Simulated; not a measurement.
**Ga32O48 slab: single point and relaxing the atoms**

Aim: for Ga32O48 slab, 3 runs in a chain (single point and relaxing the atoms).

Computed with an electronic-structure code (DFT PBE, scalar-relativistic, plane waves, PAW, and further levels as typed in the inputs, unless a step's input says otherwise).

### Step 1. The structure to begin with

The structure is monoclinic, space group P2/c (No. 13). The conventional cell has a = 5.798 Å, b = 24.630 Å, c = 12.214 Å, α = 90.00°, β = 103.83°, γ = 90.00°. Around Ga (site symmetry 1) lie 3 O at 1.83 to 1.86 Å. Ga (site symmetry 1) is surrounded by 4 O at 1.94 to 2.07 Å. O (site symmetry 1) has 2 Ga at 1.83 to 1.94 Å as nearest neighbours. O (site symmetry 1) has 3 Ga at 1.86 to 2.07 Å as nearest neighbours. Ga (site symmetry 1) is surrounded by 4 O at 1.83 to 1.86 Å. Around Ga (site symmetry 1) lie 6 O at 1.94 to 2.07 Å. O (site symmetry 1) has 3 Ga at 1.83 to 1.94 Å as nearest neighbours. Only part of the 20 independent sites is listed.

As a file:

```cif
data_structure
_symmetry_space_group_name_H-M 'P 1'
_symmetry_Int_Tables_number 1
_cell_length_a 12.2140
_cell_length_b 5.7981
_cell_length_c 24.6299
_cell_angle_alpha 90.000
_cell_angle_beta 90.000
_cell_angle_gamma 103.830
_cell_volume 1693.67
loop_
_atom_site_label
_atom_site_type_symbol
_atom_site_fract_x
_atom_site_fract_y
_atom_site_fract_z
_atom_site_occupancy
Ga1 Ga 0.09050 0.79460 0.28421 1
Ga2 Ga 0.90950 0.20540 0.28421 1
Ga3 Ga 0.65866 0.31402 0.28421 1
Ga4 Ga 0.34134 0.68598 0.28421 1
O1 O 0.16450 0.10980 0.28421 1
O2 O 0.83550 0.89020 0.28421 1
O3 O 0.17330 0.56320 0.28421 1
O4 O 0.82670 0.43680 0.28421 1
O5 O 0.49590 0.25660 0.28421 1
O6 O 0.50410 0.74340 0.28421 1
Ga5 Ga 0.59050 0.79460 0.34586 1
Ga6 Ga 0.40950 0.20540 0.34586 1
Ga7 Ga 0.15866 0.31402 0.34586 1
Ga8 Ga 0.84134 0.68598 0.34586 1
O7 O 0.66450 0.10980 0.34586 1
O8 O 0.33550 0.89020 0.34586 1
O9 O 0.67330 0.56320 0.34586 1
O10 O 0.32670 0.43680 0.34586 1
O11 O 0.99590 0.25660 0.34586 1
O12 O 0.00410 0.74340 0.34586 1
Ga9 Ga 0.09050 0.79460 0.40752 1
Ga10 Ga 0.90950 0.20540 0.40752 1
Ga11 Ga 0.65866 0.31402 0.40752 1
Ga12 Ga 0.34134 0.68598 0.40752 1
O13 O 0.16450 0.10980 0.40752 1
O14 O 0.83550 0.89020 0.40752 1
O15 O 0.17330 0.56320 0.40752 1
O16 O 0.82670 0.43680 0.40752 1
O17 O 0.49590 0.25660 0.40752 1
O18 O 0.50410 0.74340 0.40752 1
Ga13 Ga 0.59050 0.79460 0.46917 1
Ga14 Ga 0.40950 0.20540 0.46917 1
Ga15 Ga 0.15866 0.31402 0.46917 1
Ga16 Ga 0.84134 0.68598 0.46917 1
O19 O 0.66450 0.10980 0.46917 1
O20 O 0.33550 0.89020 0.46917 1
O21 O 0.67330 0.56320 0.46917 1
O22 O 0.32670 0.43680 0.46917 1
O23 O 0.99590 0.25660 0.46917 1
O24 O 0.00410 0.74340 0.46917 1
Ga17 Ga 0.09050 0.79460 0.53083 1
Ga18 Ga 0.90950 0.20540 0.53083 1
Ga19 Ga 0.65866 0.31402 0.53083 1
Ga20 Ga 0.34134 0.68598 0.53083 1
O25 O 0.16450 0.10980 0.53083 1
O26 O 0.83550 0.89020 0.53083 1
O27 O 0.17330 0.56320 0.53083 1
O28 O 0.82670 0.43680 0.53083 1
O29 O 0.49590 0.25660 0.53083 1
O30 O 0.50410 0.74340 0.53083 1
Ga21 Ga 0.59050 0.79460 0.59248 1
Ga22 Ga 0.40950 0.20540 0.59248 1
Ga23 Ga 0.15866 0.31402 0.59248 1
Ga24 Ga 0.84134 0.68598 0.59248 1
O31 O 0.66450 0.10980 0.59248 1
O32 O 0.33550 0.89020 0.59248 1
O33 O 0.67330 0.56320 0.59248 1
O34 O 0.32670 0.43680 0.59248 1
O35 O 0.99590 0.25660 0.59248 1
O36 O 0.00410 0.74340 0.59248 1
Ga25 Ga 0.09050 0.79460 0.65414 1
Ga26 Ga 0.90950 0.20540 0.65414 1
Ga27 Ga 0.65866 0.31402 0.65414 1
Ga28 Ga 0.34134 0.68598 0.65414 1
O37 O 0.16450 0.10980 0.65414 1
O38 O 0.83550 0.89020 0.65414 1
O39 O 0.17330 0.56320 0.65414 1
O40 O 0.82670 0.43680 0.65414 1
O41 O 0.49590 0.25660 0.65414 1
O42 O 0.50410 0.74340 0.65414 1
Ga29 Ga 0.59050 0.79460 0.71579 1
Ga30 Ga 0.40950 0.20540 0.71579 1
Ga31 Ga 0.15866 0.31402 0.71579 1
Ga32 Ga 0.84134 0.68598 0.71579 1
O43 O 0.66450 0.10980 0.71579 1
O44 O 0.33550 0.89020 0.71579 1
O45 O 0.67330 0.56320 0.71579 1
O46 O 0.32670 0.43680 0.71579 1
O47 O 0.99590 0.25660 0.71579 1
O48 O 0.00410 0.74340 0.71579 1
```

### Step 2. Single point: Ga32O48 slab, no spin

The cell repeats along c, and a dipole correction in the vacuum removes the field between the copies.

input.yaml reads:

```yaml
crystal:
  lattice:
    - [12.214, 0.0, 0.0]
    - [-1.3859888959, 5.630008738, 0.0]
    - [0.0, 0.0, 24.62985]
  atoms:
    - { symbol: Ga, position: [0.0905, 0.7946, 0.2842079834] }
    - { symbol: Ga, position: [0.9095, 0.2054, 0.2842079834] }
    - { symbol: Ga, position: [0.65866, 0.31402, 0.2842079834] }
    - { symbol: Ga, position: [0.34134, 0.68598, 0.2842079834] }
    - { symbol: O, position: [0.1645, 0.1098, 0.2842079834] }
    - { symbol: O, position: [0.8355, 0.8902, 0.2842079834] }
    - { symbol: O, position: [0.1733, 0.5632, 0.2842079834] }
    - { symbol: O, position: [0.8267, 0.4368, 0.2842079834] }
    - { symbol: O, position: [0.4959, 0.2566, 0.2842079834] }
    - { symbol: O, position: [0.5041, 0.7434, 0.2842079834] }
    - { symbol: Ga, position: [0.5905, 0.7946, 0.3458628453] }
    - { symbol: Ga, position: [0.4095, 0.2054, 0.3458628453] }
    - { symbol: Ga, position: [0.15866, 0.31402, 0.3458628453] }
    - { symbol: Ga, position: [0.84134, 0.68598, 0.3458628453] }
    - { symbol: O, position: [0.6645, 0.1098, 0.3458628453] }
    - { symbol: O, position: [0.3355, 0.8902, 0.3458628453] }
    - { symbol: O, position: [0.6733, 0.5632, 0.3458628453] }
    - { symbol: O, position: [0.3267, 0.4368, 0.3458628453] }
    - { symbol: O, position: [0.9959, 0.2566, 0.3458628453] }
    - { symbol: O, position: [0.0041, 0.7434, 0.3458628453] }
    - { symbol: Ga, position: [0.0905, 0.7946, 0.4075177072] }
    - { symbol: Ga, position: [0.9095, 0.2054, 0.4075177072] }
    - { symbol: Ga, position: [0.65866, 0.31402, 0.4075177072] }
    - { symbol: Ga, position: [0.34134, 0.68598, 0.4075177072] }
    - { symbol: O, position: [0.1645, 0.1098, 0.4075177072] }
    - { symbol: O, position: [0.8355, 0.8902, 0.4075177072] }
    - { symbol: O, position: [0.1733, 0.5632, 0.4075177072] }
    - { symbol: O, position: [0.8267, 0.4368, 0.4075177072] }
    - { symbol: O, position: [0.4959, 0.2566, 0.4075177072] }
    - { symbol: O, position: [0.5041, 0.7434, 0.4075177072] }
    - { symbol: Ga, position: [0.5905, 0.7946, 0.4691725691] }
    - { symbol: Ga, position: [0.4095, 0.2054, 0.4691725691] }
    - { symbol: Ga, position: [0.15866, 0.31402, 0.4691725691] }
    - { symbol: Ga, position: [0.84134, 0.68598, 0.4691725691] }
    - { symbol: O, position: [0.6645, 0.1098, 0.4691725691] }
    - { symbol: O, position: [0.3355, 0.8902, 0.4691725691] }
    - { symbol: O, position: [0.6733, 0.5632, 0.4691725691] }
    - { symbol: O, position: [0.3267, 0.4368, 0.4691725691] }
    - { symbol: O, position: [0.9959, 0.2566, 0.4691725691] }
    - { symbol: O, position: [0.0041, 0.7434, 0.4691725691] }
    - { symbol: Ga, position: [0.0905, 0.7946, 0.5308274309] }
    - { symbol: Ga, position: [0.9095, 0.2054, 0.5308274309] }
    - { symbol: Ga, position: [0.65866, 0.31402, 0.5308274309] }
    - { symbol: Ga, position: [0.34134, 0.68598, 0.5308274309] }
    - { symbol: O, position: [0.1645, 0.1098, 0.5308274309] }
    - { symbol: O, position: [0.8355, 0.8902, 0.5308274309] }
    - { symbol: O, position: [0.1733, 0.5632, 0.5308274309] }
    - { symbol: O, position: [0.8267, 0.4368, 0.5308274309] }
    - { symbol: O, position: [0.4959, 0.2566, 0.5308274309] }
    - { symbol: O, position: [0.5041, 0.7434, 0.5308274309] }
    - { symbol: Ga, position: [0.5905, 0.7946, 0.5924822928] }
    - { symbol: Ga, position: [0.4095, 0.2054, 0.5924822928] }
    - { symbol: Ga, position: [0.15866, 0.31402, 0.5924822928] }
    - { symbol: Ga, position: [0.84134, 0.68598, 0.5924822928] }
    - { symbol: O, position: [0.6645, 0.1098, 0.5924822928] }
    - { symbol: O, position: [0.3355, 0.8902, 0.5924822928] }
    - { symbol: O, position: [0.6733, 0.5632, 0.5924822928] }
    - { symbol: O, position: [0.3267, 0.4368, 0.5924822928] }
    - { symbol: O, position: [0.9959, 0.2566, 0.5924822928] }
    - { symbol: O, position: [0.0041, 0.7434, 0.5924822928] }
    - { symbol: Ga, position: [0.0905, 0.7946, 0.6541371547] }
    - { symbol: Ga, position: [0.9095, 0.2054, 0.6541371547] }
    - { symbol: Ga, position: [0.65866, 0.31402, 0.6541371547] }
    - { symbol: Ga, position: [0.34134, 0.68598, 0.6541371547] }
    - { symbol: O, position: [0.1645, 0.1098, 0.6541371547] }
    - { symbol: O, position: [0.8355, 0.8902, 0.6541371547] }
    - { symbol: O, position: [0.1733, 0.5632, 0.6541371547] }
    - { symbol: O, position: [0.8267, 0.4368, 0.6541371547] }
    - { symbol: O, position: [0.4959, 0.2566, 0.6541371547] }
    - { symbol: O, position: [0.5041, 0.7434, 0.6541371547] }
    - { symbol: Ga, position: [0.5905, 0.7946, 0.7157920166] }
    - { symbol: Ga, position: [0.4095, 0.2054, 0.7157920166] }
    - { symbol: Ga, position: [0.15866, 0.31402, 0.7157920166] }
    - { symbol: Ga, position: [0.84134, 0.68598, 0.7157920166] }
    - { symbol: O, position: [0.6645, 0.1098, 0.7157920166] }
    - { symbol: O, position: [0.3355, 0.8902, 0.7157920166] }
    - { symbol: O, position: [0.6733, 0.5632, 0.7157920166] }
    - { symbol: O, position: [0.3267, 0.4368, 0.7157920166] }
    - { symbol: O, position: [0.9959, 0.2566, 0.7157920166] }
    - { symbol: O, position: [0.0041, 0.7434, 0.7157920166] }
scf:
  occupations: { method: gaussian, width: 0.02 }
output:
  write_density: true
  write_potential: true
  elf: true
  volumetric_format: npy
kpoints:
  mp_grid: { grid: [2, 4, 1] }
hamiltonian:
  xc: pbe
efield:
  axis: 3
  dipole_correction: true
```

Launch:

```
$ dft run input.yaml --threads 8 --pin off --max-ram 22528MiB --backend cpu --events-out ev --progress --plain --runs-dir out
```

The log of the run, shortened:

```text
Warning: RAYON_NUM_THREADS=8 ignored (pool sized by the plan → 8); use --threads N
[...]
Pseudopotentials: kind: paw
Pseudopotential: Ga, paw, valence charge 13, recommended cutoff 420 eV (normal), Ga.paw
Pseudopotential: O, paw, valence charge 6, recommended cutoff 420 eV (normal), O.paw
Functional definition: PBE
[...]
Crystal: 80 atoms, lattice volume = 1693.670 Å³
Basis set: ecut = 420 eV, 33145 PW (Γ)
Bands: 432, of which v1, the nominal top of the filled ones, is band 352 counted from 1 (351 counted from 0)
Symmetry: 2 space group operations
k-points: 6 of 8
[...]
SCF iter   1: F=—  HF=-148302.321833 eV  |F-HF|=—  |Δ(HF+E_count)|=         —  Δρ=2.97e-3  dr2=3.66e-1  ethr=1.77e-3  p=0.000 e·Å  D=3.33e-14 V/Å  ΔV_dip=-0.00 eV  dr2_dipole=1.41e-8  V_vac-E_F(+/−)=4.81/4.81 eV  ⟨swp⟩=6.0  Hψ=9844  notcnv=0  defer=386
[...]
SCF iter  14: F=-148302.291542 eV  HF=-148302.291542 eV  |F-HF|=3.20e-8  |Δ(HF+E_count)|=   8.80e-8  Δρ=1.49e-6  dr2=2.90e-8  ethr=1.42e-11  p=0.000 e·Å  D=2.09e-9 V/Å  ΔV_dip=-0.00 eV  dr2_dipole=3.15e-10  V_vac-E_F(+/−)=4.67/4.67 eV  ⟨swp⟩=14.5  Hψ=10371  notcnv=0
[...]
WARN: The output density's exchange-correlation potential varies sharply where the density is thin. Do not read a vacuum level from v_tot or v_xc, or from such a field of the output density. On a cell that repeats whose density bears no net charge and no dipole along the vacuum's axis use [...]
SCF converged after 14 iterations
Free energy (F): -148302.291542 eV
[...]
E sigma→0 (E₀):  -148302.289278 eV
Entropy (-TS):   -0.004527 eV (-0.057 meV/atom)
Fermi energy:    2.295747 eV
Dipole field:    D = -0.000008 V/Å  (p = -0.000077 e·Å, saw-weighted, corrected)
Work function:   Φ+ = 4.6703 eV   Φ− = 4.6701 eV
Levels:          The Fermi level and band energies are counted from a zero that moves with the ramp; work functions are not
[...]
--- Band table (eV; the first three rows and the last of 6) ---
[...]
```

It took 94 s on 8 threads of AMD EPYC 7R13 (Zen 3), shared host; peak memory 13 GiB.

Density in a lattice plane of the grid's cell (edges 5.80 and 24.63 Å, at 0.164 of the third edge), which holds O and Ga.

Ten even steps from '0' (0.00 e/Å³) to '9' (33.22 e/Å³):
```
000000
000000
000000
000000
000000
002000
010100
008000
000000
000000
001000
010100
009000
000000
000000
000000
000000
000000
000000
000000
```
Columns run along the first of these edges and rows up along the second, over one cell in 6 and 20 even steps from the bottom left corner. Atoms in the plane (fractional): O at (0.11, 0.28), O at (0.56, 0.28), Ga at (0.31, 0.35), O at (0.11, 0.41), O at (0.56, 0.41), Ga at (0.31, 0.47), O at (0.11, 0.53), O at (0.56, 0.53), Ga at (0.31, 0.59), O at (0.11, 0.65), O at (0.56, 0.65), Ga at (0.31, 0.72).

ELF in the same plane.

Ten even steps from '0' (0.00) to '9' (0.83):
```
000000
000000
000000
001000
022200
220320
981892
020100
891981
671861
230320
981892
020100
991992
590962
000000
000000
000000
000000
000000
```
Columns run along the first of these edges and rows up along the second, over one cell in 6 and 20 even steps from the bottom left corner. Atoms in the plane (fractional): O at (0.11, 0.28), O at (0.56, 0.28), Ga at (0.31, 0.35), O at (0.11, 0.41), O at (0.56, 0.41), Ga at (0.31, 0.47), O at (0.11, 0.53), O at (0.56, 0.53), Ga at (0.31, 0.59), O at (0.11, 0.65), O at (0.56, 0.65), Ga at (0.31, 0.72).

Both are smooth fields of the valence electrons: close to the nuclei they are not physical.

The highest ELF values outside the cores: 0.89 beside O, off the lines to its neighbours, 0.6 Å from O; 0.85 on the O–Ga line, 0.6 Å from O; 0.84 in the shell around O, 0.6 Å from O.

### Step 3. Relaxing the atoms: PBEsol, mesh 1×3×1

It takes the final geometry of step 2.

Changes to input.yaml since step 2:

```diff
@@ -89,10 +89,8 @@
 output:
-  write_density: true
-  write_potential: true
-  elf: true
-  volumetric_format: npy
+  forces: true
+  stress: false
 kpoints:
-  mp_grid: { grid: [2, 4, 1] }
+  mp_grid: { grid: [1, 3, 1] }
 hamiltonian:
-  xc: pbe
+  xc: pbesol
 efield:
@@ -100 +98,4 @@
   dipole_correction: true
+relax:
+  f_tol: 0.03
+  max_steps: 120
```

Launch:

```
$ dft run input.yaml --threads 8 --pin off --max-ram 22528MiB --backend cpu --events-out ev --progress --plain --runs-dir out
```

The log of the run, shortened:

```text
Warning: RAYON_NUM_THREADS=8 ignored (pool sized by the plan → 8); use --threads N
[...]
[... 3 set-up lines as earlier in the session ...]
Functional definition: PBEsol
[...]
Crystal: 80 atoms, lattice volume = 1693.670 Å³
Basis set: ecut = 420 eV, 33145 PW (Γ), exchange–correlation on 180×80×360 points (8 copies of the dense FFT grid, shifted against one another)
Bands: 432, of which v1, the nominal top of the filled ones, is band 352 counted from 1 (351 counted from 0)
[... 1 set-up line as earlier in the session ...]
k-points: 2 of 3
[...]
    - { symbol: O, position: [0.4916541559168721, 0.2647665142959768, 0.6579634421754125] }
    - { symbol: O, position: [0.5083458440831279, 0.7352334857040228, 0.6579634421754125] }
    - { symbol: Ga, position: [0.6272456154017345, 0.8227937289626477, 0.7060223750471878] }
    - { symbol: Ga, position: [0.3727543845982655, 0.1772062710373523, 0.7060223750471878] }
    - { symbol: Ga, position: [0.15075664290855878, 0.32158907175817963, 0.7052655404774576] }
    - { symbol: Ga, position: [0.8492433570914412, 0.6784109282418203, 0.7052655404774576] }
    - { symbol: O, position: [0.6667915867280999, 0.12408880238385023, 0.7204396788461762] }
    - { symbol: O, position: [0.3332084132719, 0.8759111976161498, 0.7204396788461762] }
    - { symbol: O, position: [0.6947428490684532, 0.5870050326490899, 0.7214102383578883] }
    - { symbol: O, position: [0.3052571509315468, 0.41299496735091007, 0.7214102383578883] }
    - { symbol: O, position: [1.0042740161266166, 0.2543007543873881, 0.7209073792515689] }
    - { symbol: O, position: [-0.004274016126616695, 0.7456992456126118, 0.7209073792515689] }
```

Wall time 2.7 min (8 threads of AMD EPYC 7R13 (Zen 3), shared host); peak memory 6.7 GiB.

Step by step:

| step | E - E(step 1) (eV/cell) | largest force component (eV/Å) |
| --- | --- | --- |
| 1 | 0.0000 | 2.8983 |
| 2 | -4.2800 | 1.5250 |
| 3 | -6.0295 | 0.5802 |
| 4 | -6.2377 | 0.2291 |
| 5 | -5.8556 | 0.8151 |
| 6 | -6.3076 | 0.0789 |
| 7 | -6.3105 | 0.0169 |

Step 1 is the start. Step 5 was tried and not accepted.

(Continued in part 2 of 2.)
